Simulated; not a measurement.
## A Ge vacancy in chalcopyrite CdGeP2, 63 atoms, charge −4

Method: DFT, PBEsol, PAW, plane waves.

Command:

```sh
dft run in.yaml --threads 8 --pin off --max-ram 118750MiB --runs-dir r --events-out ev --progress --plain --backend cuda --devices 0, --max-vram 170GiB
```

The input less its lattice and atoms:

```yaml
crystal:
  symmetry: { detect: false }
kpoints:
  mp_grid: { grid: [1, 1, 1], shift: [0.25, 0.25, 0.25] }
hamiltonian:
  xc: pbesol
total_charge: -4
scf:
  occupations: { method: fermi_dirac, width: 0.01 }
relax:
  f_tol: 0.03
  max_steps: 80
  escape_saddle: false
  adjacent_minimum: "off"
output:
  forces: true
  eigenvalues: true
  populations: true
  charged_corrections: { epsilon: 13 }
```

Start:

```
Cd Ge P
1.0
    11.42690   -0.00072   -0.00026
    -0.00072   11.42690   -0.00026
    -0.00024   -0.00024   10.83787
Cd Ge P
16 15 32
Direct
  0.99731 0.00102 0.00039
  0.99851 0.50230 0.99989
  0.50099 0.00427 0.99741
  0.50493 0.50033 0.00049
  0.99915 0.24852 0.25202
  0.99814 0.75207 0.24866
  0.49875 0.25003 0.24965
  0.49859 0.75166 0.24694
  0.24835 0.00099 0.74921
  0.25146 0.50044 0.74980
  0.75170 0.99705 0.75022
  0.75647 0.50246 0.75219
  0.25415 0.24797 0.49667
  0.25017 0.74780 0.49757
  0.74997 0.25288 0.49980
  0.75129 0.74965 0.50065
  0.99810 0.00049 0.50398
  0.99998 0.50296 0.50121
  0.49873 0.00114 0.50167
  0.25132 0.99974 0.24775
  0.25167 0.50387 0.25096
  0.74843 0.99540 0.25308
  0.75214 0.50031 0.25153
  0.25170 0.25145 0.00072
  0.24950 0.74958 0.99604
  0.75067 0.24839 0.00217
  0.74967 0.75018 0.99676
  0.00068 0.25573 0.75258
  0.00034 0.74929 0.75173
  0.49747 0.24774 0.75360
  0.49945 0.74921 0.75027
  0.14048 0.12297 0.12189
  0.13651 0.62316 0.12713
  0.63722 0.12430 0.12348
  0.63901 0.62621 0.12162
  0.11068 0.12255 0.62270
  0.10893 0.62496 0.62259
  0.61093 0.12555 0.62695
  0.60859 0.62667 0.62344
  0.35933 0.37540 0.12179
  0.35896 0.87435 0.12476
  0.85802 0.37633 0.12636
  0.85949 0.87443 0.12619
  0.37465 0.11246 0.37534
  0.37389 0.61149 0.37315
  0.87548 0.11066 0.37488
  0.87584 0.60851 0.37319
  0.12579 0.38824 0.37599
  0.12561 0.88913 0.37649
  0.62699 0.38980 0.37266
  0.62650 0.89009 0.37495
  0.12433 0.35971 0.87577
  0.12358 0.86121 0.87290
  0.62407 0.35633 0.87175
  0.62587 0.86210 0.87434
  0.39233 0.37425 0.62374
  0.39124 0.87573 0.62650
  0.88775 0.37713 0.62520
  0.89060 0.87394 0.62400
  0.37399 0.13601 0.87545
  0.37797 0.64179 0.87428
  0.87379 0.13808 0.87381
  0.87235 0.63892 0.87685
```

Steps:

| step | energy less the first (eV) | largest force component (eV/Å) |
| --- | --- | --- |
| start | 0.000 | 1.581 |
| 1 | -1.496 | 0.555 |
| 2 | -1.955 | 0.128 |
| 3 | -2.002 | 0.062 |
| 4 | -2.008 | 0.022 |

A structure on the way, about -1.95 eV from the start:

```xyz
63
Lattice="11.4269 -0.0007 -0.0003 -0.0007 11.4269 -0.0003 -0.0002 -0.0002 10.8379" Properties=species:S:1:pos:R:3 pbc="T T T"
Cd   11.4186    0.0104    0.0135
Cd    0.0008    5.7218   10.7978
Cd    5.7186    0.0030    0.0519
Cd    5.7302    5.7070   10.8338
Cd    0.0017    2.8791    2.7486
Cd    0.0119    8.5652    2.7300
Cd    5.8202    3.0009    2.8252
Cd    5.6147    8.4548    2.7918
Cd    2.8673    0.0054    8.1098
Cd    2.9884    5.6128    8.0350
Cd    8.5535   11.4028    8.1148
Cd    8.4360    5.8195    8.0222
Cd    2.9796    2.9708    5.5280
Cd    2.9363    8.4747    5.3228
Cd    8.4701    2.9664    5.3215
Cd    8.4464    8.4482    5.5268
Ge    0.0026    0.0051    5.4279
Ge    0.0035    5.7175    5.4067
Ge    5.7191    0.0074    5.4207
Ge    2.8765    0.0114    2.7277
Ge    2.9203    5.8703    2.7842
Ge    8.5530   11.4252    2.7314
Ge    8.5464    5.6035    2.7535
Ge    2.8889    2.8775    0.0230
Ge    2.8612    8.5554   10.8070
Ge    8.5699    2.8656   10.8233
Ge    8.5492    8.5671   10.8276
Ge    0.0077    2.8854    8.1071
Ge   11.4199    8.5589    8.0985
Ge    5.5942    2.8941    8.0791
Ge    5.8255    8.4927    8.0300
P     1.6000    1.4396    1.3754
P     1.5736    7.1436    1.3107
P     7.3164    1.4518    1.3823
P     7.3348    7.1253    1.3792
P     1.2724    1.4537    6.7401
P     1.2813    7.1173    6.7776
P     6.9564    1.4412    6.7783
P     6.6982    6.9482    6.5612
P     4.1040    4.3128    1.4004
P     4.0963    9.9762    1.3596
P     9.8653    4.2786    1.3068
P     9.8152    9.9873    1.3641
P     4.2968    1.3000    4.0609
P     4.4219    6.7655    4.2390
P     9.9720    1.2652    4.0910
P     9.9773    6.9598    4.0501
P     1.4672    4.4802    4.0653
P     1.4423   10.1706    4.0852
P     7.0430    4.7216    4.2196
P     7.1222   10.1313    4.0574
P     1.4482    4.1122    9.4645
P     1.4068    9.8297    9.4585
P     7.1242    4.0805    9.4364
P     7.1032    9.8352    9.4998
P     4.7119    4.4178    6.6442
P     4.4645    9.9771    6.7652
P    10.1332    4.2995    6.7698
P    10.1385    9.9603    6.7249
P     4.2814    1.5628    9.5281
P     4.3013    7.3208    9.4391
P     9.9981    1.5926    9.4548
P     9.9698    7.3108    9.4506
```

End:

```
Cd Ge P
1.0
    11.42690   -0.00072   -0.00026
    -0.00072   11.42690   -0.00026
    -0.00024   -0.00024   10.83787
Cd Ge P
16 15 32
Direct
  0.00055 0.00090 0.00127
  0.00056 0.50104 0.99203
  0.50128 0.99852 0.00923
  0.49979 0.49970 0.00077
  0.00078 0.25147 0.25426
  0.00177 0.75090 0.25205
  0.51146 0.26749 0.26573
  0.49161 0.73557 0.26255
  0.25101 0.00091 0.74899
  0.26357 0.49027 0.73989
  0.74871 0.99726 0.74867
  0.73292 0.50807 0.73603
  0.26117 0.26423 0.51309
  0.25758 0.74201 0.49167
  0.73872 0.26013 0.49043
  0.73732 0.73693 0.50963
  0.99999 0.00075 0.50029
  0.00009 0.50040 0.49879
  0.50040 0.00053 0.49931
  0.25375 0.00273 0.25256
  0.25404 0.51467 0.25697
  0.74832 0.00021 0.25071
  0.75062 0.49145 0.25209
  0.25318 0.25207 0.00306
  0.25058 0.74948 0.99705
  0.75032 0.25128 0.99740
  0.74838 0.74936 0.99841
  0.99997 0.25248 0.74724
  0.99921 0.74812 0.74643
  0.48984 0.25065 0.74655
  0.50926 0.74262 0.73899
  0.14061 0.12566 0.12693
  0.13661 0.62596 0.12002
  0.63930 0.13010 0.12918
  0.64258 0.62334 0.12714
  0.11161 0.12792 0.62164
  0.11282 0.62224 0.62521
  0.60920 0.12517 0.62525
  0.58116 0.60535 0.59959
  0.35877 0.37765 0.13136
  0.35986 0.87025 0.12907
  0.86517 0.37351 0.11944
  0.85905 0.87445 0.12466
  0.37681 0.11623 0.37638
  0.38585 0.58858 0.39514
  0.87159 0.11099 0.37727
  0.87445 0.61043 0.37345
  0.12779 0.39211 0.37516
  0.12740 0.89154 0.37666
  0.61896 0.41936 0.39157
  0.62324 0.88663 0.37406
  0.12844 0.35959 0.87140
  0.12278 0.85994 0.87213
  0.62234 0.35709 0.87095
  0.62116 0.85995 0.87571
  0.41733 0.38730 0.61358
  0.39029 0.87433 0.62446
  0.88598 0.37629 0.62388
  0.88687 0.87048 0.61939
  0.37494 0.13529 0.88160
  0.37605 0.64083 0.87089
  0.87519 0.13898 0.87235
  0.86957 0.63764 0.86810
```

The run converged.

Time: 4.4 s of wall time on one NVIDIA GB200 with 8 processor threads, on a host shared with other runs; peak host memory 2 GiB.

**Question.** How much energy did the relaxation gain, and which atom moved most?

**Answer.** 2.01 eV in 4 steps, from a start with small random displacements; atom 39 (P) moved 0.47 Å, the median atom 0.06 Å (drift of the whole cell removed).
